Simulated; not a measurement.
## What DFT gives for CoP

```yaml
crystal:
  lattice:
    - [0.00000, 2.35303, 2.35303]
    - [2.35303, 0.00000, 2.35303]
    - [4.70606, 4.70606, 0.00000]
  atoms:
    - { symbol: P, position: [0.00000, 0.00000, 0.00000] }
    - { symbol: P, position: [0.00000, 0.00000, 0.50000] }
    - { symbol: Co, position: [0.50000, 0.50000, 0.25000] }
    - { symbol: Co, position: [0.50000, 0.50000, 0.75000] }
```

Single point with PBE, non-collinear spin. Cutoff 420 eV, PAW datasets, 8×8×4 Γ-centred k mesh, cold filling (width 0.0179 eV).

No atom carries over 0.3 μB, and the net moment is 0.24 μB a cell; the state need not be the lowest.

Give the Bader charges.

Bader charges in e: Co +0.32, P -0.32. In the mean Co gives up most and P takes most.

What happens at the Fermi level?

It is a metal, with about 4.8 states/eV a cell as the mean within 0.25 eV of the Fermi level, mostly Co d (71 %) and P p (18 %).

What is the formation energy?

-0.04 eV an atom against the elements' usual phases (free molecules for gases, crystals otherwise, with no correction for O₂ or N₂), too near zero to call. Relaxing would lower it.

Are the atoms at rest?

The forces vanish by the symmetry of the sites.

Is the cell too large or too small?

The pressure is -8.4 GPa (compression positive), so with the atoms held at these fractions the cell would first shrink.

Origin: a known structure type with other elements, at an estimated volume, so it need not be a known compound.

Timing: the run behind this (4 atoms in its input) took 46 s (wall time) on 2 threads (processor not recorded). The program was a development build.
